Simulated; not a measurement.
Si started on an Al site next to an Al vacancy in wurtzite AlN, 95 atoms, charge +1

Theory: DFT, r2SCAN, PAW, plane waves.

Input file:

```yaml
crystal:
  lattice:
    - [9.341448, 0.000000, 0.000000]
    - [0.000000, 10.786575, 0.000000]
    - [0.000000, 0.000000, 9.967057]
  atoms:
    - { symbol: Al, position: [0.163410, 0.082616, 0.250143] }
    - { symbol: Al, position: [0.166409, 0.082626, 0.747605] }
    - { symbol: Al, position: [0.998174, 0.330127, 0.250084] }
    - { symbol: Al, position: [0.999905, 0.332817, 0.748066] }
    - { symbol: Al, position: [0.503462, 0.082261, 0.250162] }
    - { symbol: Al, position: [0.500448, 0.082426, 0.748247] }
    - { symbol: Al, position: [0.332415, 0.332679, 0.743376] }
    - { symbol: Al, position: [0.167379, 0.586358, 0.250017] }
    - { symbol: Al, position: [0.166216, 0.583927, 0.748229] }
    - { symbol: Al, position: [0.999212, 0.833453, 0.248970] }
    - { symbol: Al, position: [0.999968, 0.833443, 0.748769] }
    - { symbol: Al, position: [0.833203, 0.082442, 0.248334] }
    - { symbol: Al, position: [0.833454, 0.082779, 0.749399] }
    - { symbol: Al, position: [0.665065, 0.331110, 0.250044] }
    - { symbol: Al, position: [0.668956, 0.332431, 0.747980] }
    - { symbol: Al, position: [0.497903, 0.583617, 0.249887] }
    - { symbol: Al, position: [0.500442, 0.585306, 0.747987] }
    - { symbol: Al, position: [0.333580, 0.834289, 0.248245] }
    - { symbol: Al, position: [0.333323, 0.833508, 0.749261] }
    - { symbol: Al, position: [0.833169, 0.582492, 0.248216] }
    - { symbol: Al, position: [0.833882, 0.583357, 0.749882] }
    - { symbol: Al, position: [0.666867, 0.832804, 0.248889] }
    - { symbol: Al, position: [0.666977, 0.833245, 0.749318] }
    - { symbol: Al, position: [0.999929, 0.166030, 0.499817] }
    - { symbol: Al, position: [0.000008, 0.166157, 0.997782] }
    - { symbol: Al, position: [0.335339, 0.166327, 0.497005] }
    - { symbol: Al, position: [0.333464, 0.167393, 0.994362] }
    - { symbol: Al, position: [0.167039, 0.417972, 0.496794] }
    - { symbol: Al, position: [0.167539, 0.416127, 0.994802] }
    - { symbol: Al, position: [0.999762, 0.667523, 0.498894] }
    - { symbol: Al, position: [0.000213, 0.666438, 0.998489] }
    - { symbol: Al, position: [0.665490, 0.165681, 0.500418] }
    - { symbol: Al, position: [0.666449, 0.166535, 0.998286] }
    - { symbol: Al, position: [0.498390, 0.415696, 0.996461] }
    - { symbol: Al, position: [0.332043, 0.666073, 0.500142] }
    - { symbol: Al, position: [0.333363, 0.666497, 0.998359] }
    - { symbol: Al, position: [0.167446, 0.916417, 0.498645] }
    - { symbol: Al, position: [0.166634, 0.916872, 0.998385] }
    - { symbol: Al, position: [0.834407, 0.418176, 0.499671] }
    - { symbol: Al, position: [0.832914, 0.415897, 0.998881] }
    - { symbol: Al, position: [0.668885, 0.665825, 0.499893] }
    - { symbol: Al, position: [0.665977, 0.665722, 0.998961] }
    - { symbol: Al, position: [0.500219, 0.915621, 0.499317] }
    - { symbol: Al, position: [0.500088, 0.916714, 0.998375] }
    - { symbol: Al, position: [0.832781, 0.916728, 0.498940] }
    - { symbol: Al, position: [0.833180, 0.916044, 0.998567] }
    - { symbol: N, position: [0.999176, 0.165588, 0.189203] }
    - { symbol: N, position: [0.999674, 0.166283, 0.689703] }
    - { symbol: N, position: [0.333622, 0.147620, 0.182171], spin: 0.125 }
    - { symbol: N, position: [0.333848, 0.165655, 0.688823] }
    - { symbol: N, position: [0.147523, 0.426101, 0.182547], spin: 0.125 }
    - { symbol: N, position: [0.165935, 0.417222, 0.688788] }
    - { symbol: N, position: [0.999116, 0.667066, 0.189612] }
    - { symbol: N, position: [0.999598, 0.666786, 0.689477] }
    - { symbol: N, position: [0.667316, 0.166665, 0.190338] }
    - { symbol: N, position: [0.666860, 0.166710, 0.689555] }
    - { symbol: N, position: [0.515197, 0.424313, 0.183252], spin: 0.125 }
    - { symbol: N, position: [0.502626, 0.417811, 0.680204], spin: 0.125 }
    - { symbol: N, position: [0.333976, 0.667247, 0.190416] }
    - { symbol: N, position: [0.333631, 0.666543, 0.689448] }
    - { symbol: N, position: [0.165997, 0.916007, 0.189791] }
    - { symbol: N, position: [0.166949, 0.916122, 0.689089] }
    - { symbol: N, position: [0.831605, 0.415027, 0.190960] }
    - { symbol: N, position: [0.833608, 0.416840, 0.689157] }
    - { symbol: N, position: [0.665385, 0.665966, 0.190892] }
    - { symbol: N, position: [0.667321, 0.666384, 0.689583] }
    - { symbol: N, position: [0.500857, 0.916131, 0.189519] }
    - { symbol: N, position: [0.500262, 0.915988, 0.689674] }
    - { symbol: N, position: [0.832774, 0.916109, 0.189901] }
    - { symbol: N, position: [0.833086, 0.916651, 0.689554] }
    - { symbol: N, position: [0.167462, 0.084469, 0.440136] }
    - { symbol: N, position: [0.166256, 0.083192, 0.937995] }
    - { symbol: N, position: [0.999897, 0.332637, 0.440202] }
    - { symbol: N, position: [0.999396, 0.332765, 0.938531] }
    - { symbol: N, position: [0.501020, 0.082596, 0.439942] }
    - { symbol: N, position: [0.500799, 0.083091, 0.938396] }
    - { symbol: N, position: [0.343774, 0.338559, 0.459651], spin: 0.125 }
    - { symbol: N, position: [0.333888, 0.333547, 0.935235] }
    - { symbol: N, position: [0.166683, 0.584037, 0.439842] }
    - { symbol: N, position: [0.166975, 0.583710, 0.938561] }
    - { symbol: N, position: [0.999886, 0.834107, 0.439699] }
    - { symbol: N, position: [0.999971, 0.833171, 0.939662] }
    - { symbol: N, position: [0.832170, 0.084594, 0.439531] }
    - { symbol: N, position: [0.832856, 0.082963, 0.940066] }
    - { symbol: N, position: [0.657556, 0.338044, 0.444010], spin: 0.125 }
    - { symbol: N, position: [0.665887, 0.333113, 0.937496] }
    - { symbol: N, position: [0.500402, 0.573717, 0.443951], spin: 0.125 }
    - { symbol: N, position: [0.499488, 0.582493, 0.937473] }
    - { symbol: N, position: [0.334509, 0.831720, 0.439369] }
    - { symbol: N, position: [0.333385, 0.833185, 0.940073] }
    - { symbol: N, position: [0.833692, 0.582976, 0.439140] }
    - { symbol: N, position: [0.833105, 0.582627, 0.940742] }
    - { symbol: N, position: [0.666015, 0.831457, 0.439777] }
    - { symbol: N, position: [0.666504, 0.832386, 0.940100] }
    - { symbol: Si, position: [0.500967, 0.417055, 0.500203], spin: 0.125 }
  symmetry: { detect: false }
kpoints:
  mp_grid: { grid: [1, 1, 1], shift: [0.25, 0.25, 0.25] }
hamiltonian:
  xc: r2scan
total_charge: 1
magnetization:
  spin_polarized: true
scf:
  occupations: { method: fermi_dirac, width: 0.01 }
output:
  forces: true
  eigenvalues: true
  populations: true
  charged_corrections: { epsilon: 8.5 }
  eigenstates: { kpoints: [[0.25, 0.25, 0.25]], e_range: [-6.0, 6.0], localisation: true }
```

Started with:

```sh
dft run in.yaml --threads 8 --pin off --max-ram 118750MiB --runs-dir r --events-out ev --progress --plain --backend cuda --devices 0, --max-vram 170GiB
```

Output (machine lines and repeated set-up lines are left out; […] marks rows cut from tables):

```
Pseudopotentials: kind: paw
Functional definition: r2SCAN
  parameter k0 = 0.174
  parameter k1 = 0.065
  parameter a1 = 4.9479
  exchange = r2scan_x(k0 = k0, k1 = k1, a1 = a1)
  correlation = r2scan_c
Crystal: 95 atoms, lattice volume = 1004.303 Å³
Basis set: ecut = 500 eV, 25509 PW (Γ), exchange–correlation on 288×320×300 points (64 copies of the dense FFT grid, shifted against one another)
Bands: 286, of which v1, the nominal top of the filled ones, is band 191 counted from 1 (190 counted from 0)
Symmetry: 1 space group operations
k-points: 1
Non-local potential: Al, projectors of the file, l = 0: 2, l = 1: 2, l = 2: 1
Non-local potential: N, projectors of the file, l = 0: 2, l = 1: 2, l = 2: 1
Non-local potential: Si, projectors of the file, l = 0: 2, l = 1: 2, l = 2: 2
PAW form: soft (Blöchl's): semilocal exchange-correlation on the pseudo side does not see the compensation charge
PAW frozen core: Al, regenerated for the run's functional (the file was generated under x = pbe(κ = 0.804, μ = 0.2195149727645171), c = pbe(β = 0.06672455060314922))
PAW frozen core: N, regenerated for the run's functional (the file was generated under x = pbe(κ = 0.804, μ = 0.2195149727645171), c = pbe(β = 0.06672455060314922))
PAW frozen core: Si, regenerated for the run's functional (the file was generated under x = pbe(κ = 0.804, μ = 0.2195149727645171), c = pbe(β = 0.06672455060314922))
PAW one-centre angular grid: Al, 302 points (default); XC on 160 Gauss nodes
PAW one-centre angular grid: N, 302 points (default); XC on 160 Gauss nodes
PAW one-centre angular grid: Si, 302 points (default); XC on 160 Gauss nodes
Initial density: superposition of atomic densities (chi_scale 0.1, normalization cell, long waves kept (reshape's long-wave potential 0.16 eV rms))
Starting moments: Σ|m| = 1 μB on 8 of 95 sites
Initial wavefunctions: pseudopotential atomic-orbital guess
Functional: x = r2scan, c = r2scan; τ floored in thin density (d = 2e-4 eV/Å³)
SCF iter   1: F=—  HF=-44173.675082 eV  |F-HF|=—  |Δ(HF+E_count)|=         —  Δρ=6.83e-2 (↑6.83e-2 ↓6.83e-2)  dr2=2.28e2  dr2_τ=6.78e0  dr2_m=5.41e-1  M=1.990 μB ∫|m|=2.063 μB  β_m=0.30  ethr=3.10e-3  ⟨swp⟩=6.0  Hψ=2280  notcnv=0  defer=145
preconditioner: auto → Kerker (q_TF=auto, 2.321 Å⁻¹)  [metal: Δε(μ)=0.000 eV  Ē_g=15.094 eV  σ=0.010 eV  W_gap=0.01  n_scr=218 (ndim 8)  ℏωp=22.9 eV  f_vac=0.000  D(μ)=50.05/eV (n_scr^D=474)]
spin=Collinear: Kerker preconditioning applied to the charge; magnetization (m = ρ↑ − ρ↓) channel mixes plain (no charge-response kernel on spin).
SCF iter   2: F=—  HF=-44134.849153 eV  |F-HF|=—  |Δ(HF+E_count)|=    3.88e1  Δρ=4.16e-2 (↑4.16e-2 ↓4.15e-2)  dr2=8.50e1  dr2_τ=4.70e-1  dr2_m=8.22e-1  M=3.000 μB ∫|m|=3.074 μB  β_m=0.30  ethr=3.10e-3  ⟨swp⟩=3.0  Hψ=1064  notcnv=0  defer=177  κ⁻¹=1.0e0(r=1)
preconditioner: auto → Resta (q_TF=auto, 2.321 Å⁻¹)  ε∞=3.4  [insulator: Δε(μ)=0.258 eV  Ē_g=14.631 eV  σ=0.010 eV  W_gap=1.00  n_scr=218 (ndim 8)  ℏωp=22.9 eV  f_vac=0.000  D(μ)=0.00/eV (n_scr^D=0)  ε∞_Penn≈3.4]
spin=Collinear: Resta preconditioning applied to the charge; magnetization (m = ρ↑ − ρ↓) channel mixes plain (no charge-response kernel on spin).
SCF iter   3: F=—  HF=-44120.645088 eV  |F-HF|=—  |Δ(HF+E_count)|=    1.42e1  Δρ=1.97e-2 (↑1.89e-2 ↓1.97e-2)  dr2=8.13e0  dr2_τ=5.54e-1  dr2_m=4.01e-1  M=3.000 μB ∫|m|=3.117 μB  β_m=0.30  ethr=3.10e-3  ⟨swp⟩=4.5  Hψ=1475  notcnv=0  defer=173  κ⁻¹=1.2e-2(r=2)
SCF iter   4: F=—  HF=-44123.729715 eV  |F-HF|=—  |Δ(HF+E_count)|=    3.08e0  Δρ=1.10e-2 (↑1.03e-2 ↓1.10e-2)  dr2=1.99e0  dr2_τ=3.41e-2  dr2_m=2.38e-1  M=3.000 μB ∫|m|=3.155 μB  β_m=0.30  ethr=2.13e-3  ⟨swp⟩=2.0  Hψ=677  notcnv=0  defer=173  κ⁻¹=8.9e-3(r=3)
SCF iter   5: F=—  HF=-44124.187011 eV  |F-HF|=—  |Δ(HF+E_count)|=   4.57e-1  Δρ=4.59e-3 (↑4.59e-3 ↓4.58e-3)  dr2=1.68e-1  dr2_τ=3.17e-3  dr2_m=1.48e-1  M=3.000 μB ∫|m|=3.189 μB  β_m=0.30  ethr=5.22e-4  ⟨swp⟩=4.5  Hψ=722  notcnv=0  defer=173  κ⁻¹=3.3e-4(r=4)
SCF iter   6: F=—  HF=-44124.298350 eV  |F-HF|=—  |Δ(HF+E_count)|=   1.11e-1  Δρ=3.46e-3 (↑3.44e-3 ↓3.46e-3)  dr2=4.03e-2  dr2_τ=1.93e-3  dr2_m=9.90e-2  M=3.000 μB ∫|m|=3.221 μB  β_m=0.30  ethr=4.41e-5  ⟨swp⟩=2.5  Hψ=909  notcnv=0  defer=178  κ⁻¹=9.5e-5(r=5)
[…]
Mixer restart at iter 7: flushing history
spin-set hold released at iteration 7 (site moments contracting): the magnetisation degrees of freedom join the quasi-Newton model from the next iteration; the mixer history was flushed
[…]
SCF iter  14: F=—  HF=-44124.472674 eV  |F-HF|=—  |Δ(HF+E_count)|=   5.27e-4  Δρ=6.28e-5 (↑3.20e-5 ↓6.28e-5)  dr2=7.42e-5  dr2_τ=9.40e-7  dr2_m=5.63e-6  M=3.000 μB ∫|m|=3.365 μB  β_m=1.20  ethr=5.09e-8  ⟨swp⟩=2.0  Hψ=738  notcnv=0  defer=178  κ⁻¹=9.0e-5(r=7)
SCF iter  15: F=—  HF=-44124.472705 eV  |F-HF|=—  |Δ(HF+E_count)|=   3.05e-5  Δρ=2.24e-5 (↑1.57e-5 ↓2.24e-5)  dr2=1.24e-5  dr2_τ=1.51e-7  dr2_m=4.42e-7  M=3.000 μB ∫|m|=3.365 μB  β_m=1.20  ethr=1.95e-8  ⟨swp⟩=2.0  Hψ=720  notcnv=0  defer=178  κ⁻¹=2.3e-5(r=8)
SCF iter  16: F=—  HF=-44124.472714 eV  |F-HF|=—  |Δ(HF+E_count)|=   9.00e-6  Δρ=6.56e-6 (↑6.25e-6 ↓6.56e-6)  dr2=1.43e-6  dr2_τ=1.89e-8  dr2_m=1.72e-8  M=3.000 μB ∫|m|=3.365 μB  β_m=1.20  ethr=3.24e-9  ⟨swp⟩=2.0  Hψ=730  notcnv=0  defer=178  κ⁻¹=6.9e-6(r=8)
SCF iter  17: F=—  HF=-44124.472715 eV  |F-HF|=—  |Δ(HF+E_count)|=   1.60e-6  Δρ=4.94e-6 (↑3.77e-6 ↓4.94e-6)  dr2=6.31e-7  dr2_τ=7.05e-9  dr2_m=1.52e-8  M=3.000 μB ∫|m|=3.365 μB  β_m=1.20  ethr=3.75e-10  ⟨swp⟩=2.0  Hψ=729  notcnv=0  defer=178  κ⁻¹=1.2e-6(r=8)
SCF iter  18: F=—  HF=-44124.472716 eV  |F-HF|=—  |Δ(HF+E_count)|=   3.16e-7  Δρ=3.01e-6 (↑1.67e-6 ↓3.01e-6)  dr2=1.65e-7  dr2_τ=2.36e-9  dr2_m=1.21e-8  M=3.000 μB ∫|m|=3.365 μB  β_m=1.20  ethr=1.66e-10  ⟨swp⟩=2.0  Hψ=722  notcnv=0  defer=178  κ⁻¹=1.2e-5(r=8)
SCF iter  19: F=-44124.472716 eV  HF=-44124.472716 eV  |F-HF|=2.90e-9  |Δ(HF+E_count)|=   1.51e-8  Δρ=8.69e-7 (↑7.53e-7 ↓8.69e-7)  dr2=2.02e-8  dr2_τ=2.11e-10  dr2_m=3.75e-10  M=3.000 μB ∫|m|=3.365 μB  ethr=2.62e-11  ⟨swp⟩=18.5  Hψ=3790  notcnv=0
SCF 1 converged in 19 iterations: F = -44124.472716 eV  dr2 = 2.02e-8
  greatest PAW one-centre occupation: 0.819 electrons in one spin orbital (limit 2), on the N atom at site 48 (counted from 0), in its partial waves of l = 0
this state was not tested for a lower state beside it, because the mixer in use, unlike msr1, does not test its closes by its own steps (another_mixer; see scf.mixing.algorithm and scf.lower_state_search)
NSCF: frozen V_eff on 1 k-points
SCF converged after 19 iterations
Magnetization: 3.0000 μB (192.0000 up, 189.0000 down)
Absolute magnetization: 3.3716 μB (∫|ρ↑−ρ↓|, with the PAW one-centre terms)
Spin contamination: 0.0252 ħ² per cell (⟨S²⟩ above its minimum at these occupations)
Per-site moments (μB) at R_I (Å): [(-0.0015614096275613633, 0.7693766120193856), (0.0004188094831464312, 0.7789404393127614), (-0.0005914722911300897, 0.7685386783902276), (0.0004556116775403592, 0.7788711010695136), (-0.0016283650174622939, 0.7687795235040543), (0.0003798508032197253, 0.7787311282412482), (0.00023168764377397608, 0.7762947612058063), (-0.001686608454136628, 0.7689304782819488), (
Free energy (F): -44124.472716 eV
Harris-Foulkes:  -44124.472716 eV  (|F-HF|=2.90e-9)
Internal energy: -44124.472716 eV  (E = F + TS)
E sigma→0 (E₀):  -44124.472716 eV
Fermi energy:    7.263893 eV
--- Per-component energies (eV) ---
  E_band       = 450.165684
  E_kinetic    = 7665.807144
  E_local      = -11014.860372  (includes V_loc(G=0)·N_el)
  E_nonlocal   = 2607.234677
  E_hartree    = 3844.760817
  E_xc         = -4704.870540
  E_vxc        = -5682.254191  (∫ρ·V_xc dr)
  E_paw        = -28487.783873  (= ΣΔE_a)
  E_vpaw       = -1121.007901  (= ΣTr[D̂ρ^β])
  E_aug_tail   = 0.000911  (compensation charges beyond the density's cutoff)
  E_vtau       = 305.722309  (kinetic-family band-sum trace: ∫τ·v_τ [+ j·A + Jᵃ·Aᵃ] dr)
  E_ewald      = -14030.500977
  E_core_change = -4.260503  (= ΣΔE_core)
  E_smearing   = -0.000000  (= −TS)
  E_closure    = 0.000000  (closes the sum)
  E_deformation_potential = 16.900694  (in the stress; not in F)
  Σ components = -44124.472716   (vs F -44124.472716, Δ=0.00e0)
--- Forces (eV/Å), atoms counted from 1 ---
  atom   1  Al    -0.18802631    -0.11659255     0.11620047
  atom   2  Al     0.04954196     0.02095174     0.00069055
  atom   3  Al    -0.21262058    -0.11258453     0.11933846
  atom   4  Al     0.04742163     0.03557269    -0.00432350
  atom   5  Al     0.17710398    -0.12860600     0.11646380
  atom   6  Al    -0.05363995     0.02178550    -0.00126108
  atom   7  Al    -0.03115786    -0.01537743    -0.13066650
  atom   8  Al    -0.01112364     0.23376200     0.12700359
  atom   9  Al    -0.01013900    -0.05888652     0.00014491
  atom  10  Al    -0.00421876    -0.00779284     0.00135817
  atom  11  Al     0.00072865    -0.00077793     0.00855021
  atom  12  Al     0.00757394    -0.03577779     0.03291002
  atom  13  Al     0.00618180    -0.00130352    -0.00481819
  atom  14  Al     0.19096659    -0.09149022     0.09225877
  atom  15  Al    -0.01329206     0.02621547    -0.01792974
  atom  16  Al     0.00526463     0.21556714     0.09353743
  atom  17  Al     0.01356157    -0.02705295    -0.01254124
  atom  18  Al     0.00448314    -0.00370022     0.03119777
  atom  19  Al    -0.00214515     0.00754279    -0.00291478
  atom  20  Al    -0.00946691     0.03833142     0.02824818
  atom  21  Al     0.00294542    -0.00517800    -0.00356032
  atom  22  Al    -0.00730317    -0.00783521    -0.00302065
  atom  23  Al     0.00261586     0.00052136     0.00572091
  atom  24  Al     0.01471682     0.01080851     0.03263475
  atom  25  Al    -0.01444645    -0.01245203    -0.01878986
  atom  26  Al     0.01200624     0.18719968     0.11730039
  atom  27  Al    -0.00249213    -0.00963738    -0.26235343
  atom  28  Al     0.17510297    -0.07655483     0.12880675
  atom  29  Al    -0.00220783     0.00527956    -0.27743444
  atom  30  Al    -0.00295263     0.00220104     0.02459823
  atom  31  Al    -0.01424121     0.03868322    -0.00096811
  atom  32  Al    -0.02098279    -0.02064699     0.04108811
  atom  33  Al     0.01692513    -0.02695119    -0.03667744
  atom  34  Al    -0.01749845    -0.00494216    -0.27422495
  atom  35  Al    -0.03010193    -0.01057742     0.03955455
  atom  36  Al    -0.01140558     0.02738286    -0.02730343
  atom  37  Al    -0.00977674    -0.00520976     0.02864630
  atom  38  Al    -0.02640485    -0.02507154    -0.00774398
  atom  39  Al     0.01816749     0.02582255     0.04408783
  atom  40  Al     0.00727262    -0.00111014    -0.02816408
  atom  41  Al     0.03086046     0.01333368     0.03150608
  atom  42  Al     0.02096006     0.04071853    -0.00463941
  atom  43  Al     0.00091349    -0.00628489     0.02065859
  atom  44  Al     0.02331827    -0.02658146    -0.00003224
  atom  45  Al     0.00697680    -0.00684092     0.02309036
  atom  46  Al    -0.00070244    -0.00949619     0.01275118
  atom  47  N      0.07376307     0.05535672    -0.00030659
  atom  48  N     -0.01076318    -0.00753298    -0.01542542
  atom  49  N     -0.00419617    -0.00567065    -0.03332706
  atom  50  N      0.00265443    -0.06201397     0.04859187
  atom  51  N     -0.00048642     0.00165393    -0.03666918
  atom  52  N     -0.05420110     0.02837156     0.04379133
  atom  53  N      0.05063894    -0.07382313    -0.00192377
  atom  54  N      0.00163054     0.00568424    -0.01006198
  atom  55  N     -0.08207457     0.05999682    -0.00201097
  atom  56  N      0.00817403    -0.00068555    -0.01675748
  atom  57  N      0.03456659     0.02018000    -0.04571595
  atom  58  N      0.06786779     0.03916707     0.05124152
  atom  59  N      0.00038241    -0.10437425    -0.00522506
  atom  60  N      0.00804187     0.00703087    -0.01651191
  atom  61  N      0.04257191     0.06995830    -0.00307884
  atom  62  N     -0.00696023    -0.00304183    -0.01029111
  atom  63  N      0.00200262    -0.02619822    -0.00079472
  atom  64  N     -0.01061206    -0.01436422    -0.01548634
  atom  65  N     -0.03185998    -0.07864112    -0.00665497
  atom  66  N     -0.00899649     0.00263410    -0.01393661
  atom  67  N     -0.03380282     0.06264060    -0.00177282
  atom  68  N      0.00962709     0.00011858    -0.01116987
  atom  69  N      0.00154546     0.02672189    -0.00114558
  atom  70  N     -0.00243621     0.00428254    -0.00954963
  atom  71  N      0.00271483    -0.00620236    -0.09018536
  atom  72  N      0.02982594     0.01691242     0.06073195
  atom  73  N     -0.00627174     0.01664837    -0.09224354
  atom  74  N      0.02310299     0.01910108     0.06463514
  atom  75  N     -0.00367772    -0.00274613    -0.07853489
  atom  76  N     -0.02921634     0.01993617     0.05803354
  atom  77  N      0.10200103     0.05738254    -0.10250630
  atom  78  N      0.00603710     0.00303751     0.19148878
  atom  79  N     -0.00361255    -0.00307388    -0.08276813
  atom  80  N      0.00149339    -0.03648397     0.05589676
  atom  81  N      0.00013438    -0.00406873    -0.02085906
  atom  82  N      0.00320273     0.00077342    -0.01135049
  atom  83  N     -0.00121894     0.00714956    -0.02613224
  atom  84  N      0.00101907     0.01383290     0.00376559
  atom  85  N      0.00646377     0.02143383    -0.07172259
  atom  86  N     -0.03337618     0.02251343     0.06090500
  atom  87  N      0.02161381    -0.00727576    -0.06377225
  atom  88  N      0.00288061    -0.04293683     0.05856907
  atom  89  N      0.00067568    -0.00158669    -0.02123690
  atom  90  N      0.00377056    -0.00418797    -0.00079808
  atom  91  N     -0.00448749    -0.00757244    -0.00757179
  atom  92  N     -0.00241314    -0.00869617    -0.00651480
  atom  93  N     -0.00129360     0.00033075    -0.01340998
  atom  94  N     -0.00367240     0.00009663    -0.01435216
  atom  95  Si    -0.31192254    -0.17823987     0.06937427
  max |Σ_I F_I| component: 4.23e-3 eV/Å
--- Charged-cell corrections in eV (Makov–Payne, q = +1.000 e, ε = 8.500) ---
  F (periodic)     = -44124.472716  (uncorrected; the corrections below are reported, never added to it)
  E_corr1          = +0.238713  (monopole, q²α_M/2εL)
  F Makov-Payne    = -44124.234003  (F + E_corr1; no measured alignment; for a localised charge, not one spread in a band: unchecked)
--- Band table (eV) ---
  k-point 0 ↑: bands = ["-9.5122", "-8.9302", "-8.7352", "-8.6712", "-8.4436", "-8.3122", "-8.2995", "-8.1310", "-8.0327", "-7.9805", "-7.8991", "-7.8499", "-7.7882", "-7.7223", "-7.6811", "-7.6028", "-7.5696", "-7.5316", "-7.4450", "-7.3948", "-7.3681", "-7.3333", "-7.2964", "-7.2756", "-7.2160", "-7.1678", "-7.1421", "-7.1093", "-7.1048", "-7.0304", "-7.0218", "-6.9835", "-6.9697", "-6.9585", "- …
  k-point 0 ↓: bands = ["-9.4444", "-8.8583", "-8.6555", "-8.6021", "-8.3358", "-8.2679", "-8.1942", "-8.0580", "-7.9041", "-7.8786", "-7.8060", "-7.7625", "-7.7198", "-7.6231", "-7.5696", "-7.5290", "-7.4773", "-7.4053", "-7.3602", "-7.3347", "-7.2899", "-7.2120", "-7.1817", "-7.1633", "-7.1167", "-7.0952", "-7.0562", "-7.0228", "-6.9750", "-6.9622", "-6.9441", "-6.9170", "-6.9038", "-6.8554", "- …
--- Löwdin populations: 95 sites ---
  site symbol       q [e]    m [muB]
     0     Al      1.8402    -0.0189
     1     Al      1.8447    -0.0003
[…]
    93      N      6.0737     0.0008
    94     Si      2.5470    -0.0126
  spilling = 0.008853 (of n_electrons = 381.000000)
```

Total energies depend on the potentials used, so only differences within one code and one set of settings carry meaning.

The atoms are those of an earlier PBEsol relaxation. One k point and one spin start were run, so the state needn't be the lowest, and an added charge can sit in a band of the host.

Time: 5.6 s of wall time on one NVIDIA GB200 with 8 processor threads, on a host shared with other runs; peak host memory 3.1 GiB.
